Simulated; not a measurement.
## A free-standing layer: BiBr (chair-type layer)

A guessed layer is relaxed in its plane on PAW files, symmetry kept. The start:

```
Bi Br
1.0
     4.85440    0.00000    0.00000
    -2.42720    4.20403    0.00000
     0.00000    0.00000   22.00000
Bi Br
2 2
Direct
  0.33333 0.66667 0.47982
  0.66667 0.33333 0.52018
  0.33333 0.66667 0.35800
  0.66667 0.33333 0.64200
```

Level of theory: DFT with LDA, scalar-relativistic, in the program; a Γ-centred 9×9×1 k mesh, Fermi–Dirac smearing of 0.02 eV, no spin polarisation. LAPW: all electrons, basis error target 1 meV/atom; PAW: frozen-core files, cutoff 420 eV.

The relaxation takes a 9×9×1 mesh and no images along the normal. Single points take 16 Å of vacuum and a dipole correction. Whether the layer is stable against distortions or other structures wasn't tested.

Spin–orbit coupling is left out, which matters for the heavy atoms. The PAW files were made under PBE.

**Question.** What geometry does it relax to?

**Answer.** a = 5.233 Å, 4.941 Å between the outer atoms, shortest distance 2.649 Å. The cell:
```
CELL_PARAMETERS angstrom
5.23251 0.00000 0.00000
-2.61626 4.53149 0.00000
0.00000 0.00000 20.94060
ATOMIC_POSITIONS crystal
Bi 0.33333 0.66667 0.50853
Bi 0.66667 0.33333 0.49147
Br 0.33333 0.66667 0.38203
Br 0.66667 0.33333 0.61797
```

**Question.** What are its gap and its levels against the vacuum?

**Answer.** LAPW: no gap, work function 5.33 eV. PAW: no gap, work function 5.33 eV.

**Question.** How does its energy compare with the elements (Bi A7, Br solid Br2)?

**Answer.** It lies at -0.150 eV/atom by LAPW and -0.150 eV/atom by PAW. LDA tends to overbind the layered or molecular reference states.

**Question.** A field of 0.2 V/Å is applied along the normal, atoms held. What follows?

**Answer.** LAPW finds an induced dipole of 0.1486 e·Å a cell (PAW 0.1487), that is 5.67 Å for 4πα over the area, against 4.94 Å between the outer atoms; the gap is 6 meV (PAW 6 meV).

Cost: 5 timed runs behind this (inputs of 4 atoms) took 25 s to 5.6 min of wall time each (median 1.7 min), on 2 threads of Arm Neoverse V1. Launch command: `dft run input.yaml --threads 2 --pin off --max-ram 5120MiB --backend cpu --events-out ev --progress --plain --runs-dir out`. The hosts were shared, so the times are rough. The program was a development build.
